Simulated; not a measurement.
Free-standing sheet of BiP (a trial structure of the honeycomb type), cell area 12.760 Å²:

```yaml
crystal:
  lattice:
    - [3.83846, 0.00000, 0.00000]
    - [-1.91923, 3.32421, 0.00000]
    - [0.00000, 0.00000, 28.00000]
  periodic: [true, true, false]
  atoms:
    - { symbol: P, position: [0.33333, 0.66667, 0.52656] }
    - { symbol: Bi, position: [0.66667, 0.33333, 0.47344] }
```

Method: DFT PBE+D3(BJ), scalar-relativistic, plane waves, PAW. Cutoff 420 eV; k points 9×9×1 on the computed 2-atom cell (Γ-centred); Gaussian smearing, width 0.02 eV; no spin polarisation. No periodic images along c.

In an external field along +c, atoms held, its energy changes by 14.486 meV a cell at +0.2 V/Å and by -26.534 meV at −0.2 V/Å.

(1) What dipole and polarisability along c does the sheet have?

(2) What thickness does that polarisability stand for?

(3) Predict the energy change at +0.35 V/Å.

Spin-orbit coupling is left out, which matters for the bands of heavy elements.

Answers

(1) ΔE = −pF − αF²/2. The odd part gives p = −[ΔE(+F) − ΔE(−F)]/(2F) = -0.1025 e·Å a cell (-0.493 D; the two faces differ). The even part gives α = −[ΔE(+F) + ΔE(−F)]/F² = 0.3012 e·Å²/V.

(2) α/(ε0·A) = 0.3012 × 180.95/12.760 = 4.27 Å. For a slab of thickness t and dielectric constant ε this equals t(1 − 1/ε), so it is the thickness over which the sheet would screen the field wholly.

(3) −p·0.35 − α·0.35²/2 = 17.44 meV; the calculation gives 17.37 meV, so the response is still linear.

Timing: 4 timed runs behind this (PBE+D3(BJ) single point; inputs of 2 atoms) took 13 to 25 s of wall time each, on one thread (processor not recorded). The program was a development build.
